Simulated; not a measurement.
**Relaxing NbBr3**

All numbers below come from an electronic-structure code, DFT PBE, scalar-relativistic, plane waves, PAW. Cutoff 420 eV, Γ-centred k mesh, Gaussian smearing, collinear spin, first started from parallel moments.

This is the end of a relaxation of cell and atoms.

```xyz
4
Lattice="5.1903 0.0000 0.0000 0.0000 5.1903 0.0000 0.0000 0.0000 5.1903" Properties=species:S:1:pos:R:3 pbc="T T T"
Nb    0.0000    0.0000    0.0000
Br    2.5952    0.0000    0.0000
Br    0.0000    2.5952    0.0000
Br    0.0000    0.0000    2.5952
```

Formation energies are uncorrected and refer to the elements' standard structures at the same level.

(1) What space group does it have?

(2) What is its formation energy per atom?

(3) Is it a metal?

(4) What net moment does it keep?

Results:

(1) Pm-3m (No. 221). Conventional cell: a = 5.190 Å. Around Nb lie 6 Br at 2.60 Å; Br has 2 Nb at 2.60 Å.

(2) -0.58 eV/atom.

(3) Yes, bands cross the Fermi level on the 10×10×10 mesh.

(4) 0.15 μB per atom, with site moments up to 0.39 μB.

The final run used a 10×10×10 mesh on its 4-atom cell and 0.10 eV smearing. The k mesh leaves about 4 meV/atom of noise in metals. The cell came from a trial start, so NbBr3 may not exist in this structure.

Cost: 2 runs of about 2.1 core-minutes in all, on Arm Neoverse V1 (shared hosts).